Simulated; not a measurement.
Computed with DFT PBE, scalar-relativistic, plane waves, PAW. Cutoff 420 eV, Γ-centred meshes of about 0.25 Å⁻¹ or finer for metals and 0.3 Å⁻¹ for insulators (2π included), Gaussian smearing. No spin polarisation.

These are static total energies at zero pressure.

Two relaxed structures of LiGeN:

A.

Space group P6_3mc (No. 186). a = 3.016 Å, b = 3.016 Å, c = 9.430 Å, α = 90.00°, β = 90.00°, γ = 120.00°
```csv
atom,site,symmetry,x,y,z
Li,2b,3m.,0.6667,0.3333,0.8098
Ge,2a,3m.,0.0000,0.0000,0.5667
N,2b,3m.,0.3333,0.6667,0.6725
```

B.

Space group R3m:H (No. 160). a = 3.009 Å, b = 3.009 Å, c = 14.483 Å, α = 90.00°, β = 90.00°, γ = 120.00°
| atom | site | symmetry | x | y | z |
| --- | --- | --- | --- | --- | --- |
| Li | 3a | 3m | 0.0000 | 0.0000 | 0.0033 |
| Ge | 3a | 3m | 0.3333 | 0.6667 | 0.1779 |
| N | 3a | 3m | 0.0000 | 0.0000 | 0.2474 |

Problem. Which would you expect to be lower, and how large is the difference?

Solution. A is lower, by 23 meV/atom. A has space group P6_3mc (No. 186), 12.4 Å³/atom and a gap of 1.46 eV on its mesh; B has space group R3m (No. 160), 12.6 Å³/atom and a gap of 1.55 eV. Counting N atoms around Ge and Li (those within 1.25 times the shortest such distance or 1.15 times the sum of covalent radii), A and B both have Li 3, Ge 3. Both come from trial cells of a structure search.

Kohn–Sham gaps at this level usually fall short of measured ones. With atoms moved at random, B (by 24 meV/atom) fell into a lower structure and A came back.

Run times: of two of the runs behind this (PBE cell relaxation; inputs of 3 to 6 atoms), the shorter needed 39 s of wall time and the longer 53 s, on one thread of Intel Xeon Platinum 8259CL (Skylake/Cascade Lake). Launch command: `dft run input.yaml --threads 1 --pin off --max-ram 2560MiB --backend cpu --events-out ev --progress --plain --runs-dir out`. The hosts were shared, so the times are rough. The program was a development build.
